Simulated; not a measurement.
**Vibrational response of LiBr**

Level of theory: DFT PBE, scalar-relativistic, plane waves, PAW. Cutoff 420 eV, 6×6×4 k-points (Γ-centred), fixed occupations. No spin polarisation. Phonons by linear response, acoustic sum rule imposed.

The cell, relaxed at this level:
```yaml
crystal:
  lattice:
    - [6.74186, 0.00000, 0.00000]
    - [-3.37093, 5.83862, 0.00000]
    - [0.00000, 0.00000, 7.94886]
  atoms:
    - { symbol: Li, position: [0.09026, 0.73149, 0.63671] }
    - { symbol: Li, position: [0.26851, 0.35878, 0.30337] }
    - { symbol: Li, position: [0.64122, 0.90974, 0.97004] }
    - { symbol: Li, position: [0.90974, 0.64122, 0.02996] }
    - { symbol: Li, position: [0.35878, 0.26851, 0.69663] }
    - { symbol: Li, position: [0.73149, 0.09026, 0.36329] }
    - { symbol: Br, position: [0.95398, 0.29963, 0.09197] }
    - { symbol: Br, position: [0.70037, 0.65435, 0.75863] }
    - { symbol: Br, position: [0.34565, 0.04602, 0.42530] }
    - { symbol: Br, position: [0.04602, 0.34565, 0.57470] }
    - { symbol: Br, position: [0.65435, 0.70037, 0.24137] }
    - { symbol: Br, position: [0.29963, 0.95398, 0.90803] }
```

The cell was found from a structure generator's guess, not taken from experiment.

Question: Is this structure stable against zone-centre distortions?

Answer: Yes, at Γ: no optical mode is imaginary. Strains and other wave vectors aren't tested by this run.

Question: List the optical modes at Γ without the LO field (i marks imaginary ones).

Answer:
```tsv
frequency (cm⁻¹)	degeneracy	IR intensity of the level ((D/Å)²/amu)
44	2	0.07
56	2	0.01
67	1	0.00
68	1	0.00
77	2	0.00
80	1	0.14
84	1	0.00
104	2	0.04
112	1	0.00
117	2	0.20
189	1	0.00
198	2	1.22
203	2	2.78
214	1	6.41
249	1	16.15
261	2	26.06
273	1	0.00
289	2	15.38
295	1	0.74
322	1	0.00
338	2	3.26
367	2	0.24
```

Cost: the PBE phonon run behind this took 17 min on one thread of Intel Xeon Platinum 8488C (Sapphire Rapids), with a peak memory of 2 GiB. Command: `dft run input.yaml --threads 1 --pin off --max-ram 2560MiB --backend cpu --events-out ev --progress --plain --runs-dir out`. The host was shared, and the program was a development build.
